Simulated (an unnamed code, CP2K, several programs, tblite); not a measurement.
Energy against volume for an ordered 4-atom cell of AlGaAs2 on the zincblende lattice (P-4m2), at fixed shape and fractional coordinates, computed by several methods (PBE and r2SCAN, where shown, with plane waves in the unnamed code); the cell shown is that of r2SCAN. With free coordinates or axes held, a curve is too stiff, and on another method's shape its minimum isn't the method's own volume. It is tetragonal, P-4m2 (No. 115); conventional cell a = 4.016 Å, c = 5.662 Å, 22.83 Å³ an atom. Al is surrounded by 4 As at 2.45 Å; As is surrounded by 2 Al at 2.45 Å and 2 Ga at 2.46 Å; Ga is surrounded by 4 As at 2.46 Å. Spin-unpolarised throughout. Whether this structure exists isn't addressed. Energies count from each curve's lowest point; fits are third-order Birch-Murnaghan.

```
Al As Ga
1.0
     4.01551    0.00000    0.00000
     0.00000    4.01551    0.00000
     0.00000    0.00000    5.66230
Al As Ga
1 2 1
Direct
  0.00000 0.00000 0.00000
  0.00000 0.50000 0.24927
  0.50000 0.00000 0.75073
  0.50000 0.50000 0.50000
```

light PBE (260 eV and a coarse mesh), on the shape of the cell shown:
```csv
V (Å³/atom),E (meV/atom)
20.999,126.31
21.912,64.59
22.825,27.14
23.738,0.00
24.651,10.27
25.564,50.38
```
The points scatter about the fit by more than 0.3 meV an atom, since at so low a cutoff the number of plane waves jumps with the volume, so no fit is quoted.

Problem. PBE, on the shape of its own relaxed cell, gives

| V (Å³/atom) | E (meV/atom) |
| --- | --- |
| 22.186 | 19.11 |
| 22.894 | 4.52 |
| 23.602 | 0.00 |
| 24.310 | 4.03 |
| 25.018 | 15.29 |

What equilibrium volume and bulk modulus follow?

Solution. V₀ = 23.60 Å³ an atom and B₀ = 64 GPa.

GFN1-xTB (tblite), on the shape of the cell shown, as a cluster of 72 atoms at the zone centre:
```csv
V (Å³/atom),E (meV/atom)
20.086,88.23
21.456,19.32
22.825,0.00
24.195,4.70
25.564,24.92
```
This method gives a far smaller gap than DFT in a full basis, or none.
The points scatter about the fit by more than 0.3 meV an atom, so no fit is quoted.

Problem. PBE/DZVP (CP2K), on the shape of the cell shown, gives
```
V (Å³/atom)  E (meV/atom)
     20.086        159.58
     21.456         56.84
     22.825          8.71
     24.195          0.00
     25.564         20.25
```
What equilibrium volume and bulk modulus follow?

Solution. V₀ = 23.86 Å³ an atom and B₀ = 63 GPa.

Problem. PBE/SZV (CP2K), on the shape of the cell shown, gives

| V (Å³/atom) | E (meV/atom) |
| --- | --- |
| 20.086 | 238.41 |
| 21.456 | 102.35 |
| 22.825 | 28.46 |
| 24.195 | 0.00 |
| 25.564 | 5.32 |

What equilibrium volume and bulk modulus follow?

Solution. V₀ = 24.62 Å³ an atom and B₀ = 64 GPa.

The runs are scalar-relativistic, without spin-orbit coupling.

Wall-clock times, where recorded: PBE single point in the unnamed code (11 runs, 4 atoms), 0.87 to 7.4 s each on 2 threads. They ran on Arm Neoverse N1. The times give a sense of scale. The hosts were shared, so the times are rough. The unnamed code was a development build.
